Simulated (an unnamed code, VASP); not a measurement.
## MgSe: VASP beside the unnamed code

```xyz
2
Lattice="0.0000 2.9735 2.9735 2.9735 0.0000 2.9735 2.9735 2.9735 0.0000" Properties=species:S:1:pos:R:3 pbc="T T T"
Mg    0.0000    0.0000    0.0000
Se    1.4867    1.4867    1.4867
```

Alike in both runs: task single point; functional r2SCAN; k mesh 8 × 8 × 8; occupations gaussian, width 0.02 eV; no spin polarisation.

```csv
,VASP,unnamed code
version,VASP 6.6.1,unnamed code
potentials or method,"VASP PAW PBE potentials, release 64 (Mg, Se)","scalar-relativistic, plane waves, PAW"
plane-wave cutoff (eV),520,500
valence electrons in the cell,8,26
```

The unnamed code gave:

- gap on the k mesh at the Fermi level (eV): 3.33
- least direct gap on the mesh (eV): 3.33
- pressure (GPa): 0.0

Problem. Which values does VASP return?

Solution. gap on the k mesh at the Fermi level (eV): 3.32; least direct gap on the mesh (eV): 3.32; pressure (GPa): -0.2.

The two sets of potentials don't hold the same shells in valence.

Caveats: the PAW data sets were made with another functional, which shifts forces and pressure a little (VASP). r2SCAN opens gaps a little over a GGA but as a rule still falls short of measured ones.

Run times:

- unnamed code: 3.4 s of wall time on 2 threads of an Intel Xeon 6975P-C (Granite Rapids), started by `dft run input.yaml --threads 2 --pin off --max-ram 5120MiB --backend cpu --events-out ev --progress --plain --runs-dir out`.

Each run was timed once on a host shared with other jobs, which can slow it. A time includes anything else that the run computed. The unnamed code was a development build.
